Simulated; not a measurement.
# Electric field gradients in Ga2Se3

The cell is an entry of the Crystallography Open Database (COD), its atoms then relaxed with PBE in this cell.

```yaml
crystal:
  lattice:
    - [3.33000, -5.82500, 0.00000]
    - [3.33000, 5.82500, 0.00000]
    - [-2.07131, 0.00000, 6.32971]
  atoms:
    - { symbol: Ga, position: [0.21780, 0.72261, 0.99518] }
    - { symbol: Ga, position: [0.72261, 0.21780, 0.49518] }
    - { symbol: Ga, position: [0.58607, 0.41480, 0.99833] }
    - { symbol: Ga, position: [0.41480, 0.58607, 0.49833] }
    - { symbol: Se, position: [0.62417, 0.09658, 0.10601] }
    - { symbol: Se, position: [0.09658, 0.62417, 0.60601] }
    - { symbol: Se, position: [0.24950, 0.40617, 0.11196] }
    - { symbol: Se, position: [0.40617, 0.24950, 0.61196] }
    - { symbol: Se, position: [0.95105, 0.79086, 0.14093] }
    - { symbol: Se, position: [0.79086, 0.95105, 0.64093] }
```

Sites (sets of like atoms) are named by element and the number of their first atom in this list.

All values are calculated (DFT, LDA, plane waves and PAW, scalar-relativistic, 420 eV cutoff, Γ-centred 8×8×7 k-points, Fermi–Dirac smearing 0.02 eV), not measured.

Conventions: |V_zz| ≥ |V_yy| ≥ |V_xx|, η = (V_xx − V_yy)/V_zz, C_Q = eQV_zz/h. Directions are in the Cartesian axes of the cell vectors above, for the atom listed; none is given where the gradient is under 0.02 or η is above 0.95.

(1) Give the quadrupolar parameters of the distinct sites.

## Answers

(1) 

```csv
site,first atom,first shell,V_zz (10²¹ V/m²),η,"direction of V_zz (x, y, z)"
Ga1,1,4 Se at 2.36–2.48 Å,-4.41,0.37,-0.41 0.83 0.39
Ga3,3,4 Se at 2.35–2.47 Å,-5.02,0.18,0.92 -0.03 0.40
Se5,5,3 Ga at 2.47–2.48 Å,-17.19,0.07,-0.46 0.85 0.27
Se7,7,3 Ga at 2.46–2.47 Å,-15.74,0.03,0.96 0.03 0.27
Se9,9,"2 Ga at 2.35–2.36 Å, angle 102°",-33.6,0.36,-0.32 -0.53 0.79
```

At Ga1 and Ga3 V_zz points along its shortest bond, to Se (within 4°) in each case. At Se5 and Se7 V_zz stands upright on the plane through its three neighbours (within 5°) in each case. At Se9 V_zz stands upright on the plane of its two bonds (within 1°).

The largest force is 0.3 eV/Å, so the atoms aren't at the calculated equilibrium and relaxing them would move these values.

The run behind this (10 atoms in its input) took 50 s on 4 threads of AMD EPYC 9R14 (Zen 4), with a peak memory of 2 GiB. Launch command: `dft run input.yaml --threads 4 --pin off --max-ram 8192MiB --backend cpu --events-out ev --progress --plain --runs-dir out`. The host was shared, and the program was a development build.
